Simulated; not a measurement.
The elements of this relaxed trial crystal are hidden behind letters.

```
lattice vectors (Å)
   3.1837    0.0000    0.0000
  -1.5919    2.7572    0.0000
   0.0000    0.0000    7.8352
fractional positions
X 0.6667 0.3333 0.6724
X 0.3333 0.6667 0.3276
X 0.0000 0.0000 0.0000
Z 0.0000 0.0000 0.5000
```

Theory: DFT PBE, scalar-relativistic, plane waves, PAW. Plane waves to 420 eV, a 12×12×6 mesh through Γ for the 4-atom cell and 0.10 eV Gaussian smearing; no spin polarisation.

```
Space group                                : P-3m1 (No. 164)
Conventional cell                          : a = 3.184 Å, c = 7.835 Å
Volume per atom                            : 17.19 Å³
Density                                    : 12.95 g/cm³
Formation energy                           : −0.09 eV/atom
Gap on the 12×12×6 mesh of the 4-atom cell : 0 eV (a metal)
```

Energies are uncorrected and count from the elements' standard states at the same level.

**Question.** X is a d-block element of period 6 and Z is an s-block element of period 1. Which elements are they?

**Answer.** X = Hf, Z = H, so the formula is Hf3H. Density times volume gives a mean mass of 12.95 × 17.19/1.6605 = 134.1 u per atom, and this set has 134.1 u. Among the elements that the hints allow, only these give it. Around Hf on a site of symmetry 3m lie 3 H at 2.28 Å and 12 Hf at 3.16–3.27 Å; around Hf on a site of symmetry -3m lie 12 Hf at 3.16–3.18 Å; around H lie 6 Hf at 2.28 Å.

These runs have no spin–orbit coupling, which can matter for Hf. The cell is a metal run without spin; a magnetic state may lie lower. Symmetry constrained the relaxation, so the result can be a saddle point. Another cell of the same search, in P-3m1, lies 49 meV/atom lower, so this cell isn't the stable form at this level.

Cost: 3 of the runs behind this (PBE cell relaxation; inputs of 4 to 8 atoms) took 21 s to 3.2 min of wall time each, on one thread of Intel Xeon at 2.7 GHz. Launch command: `dft run input.yaml --threads 1 --pin off --max-ram 2560MiB --backend cpu --events-out ev --progress --plain --runs-dir out`. The hosts were shared, so the times are rough. The program was a development build.
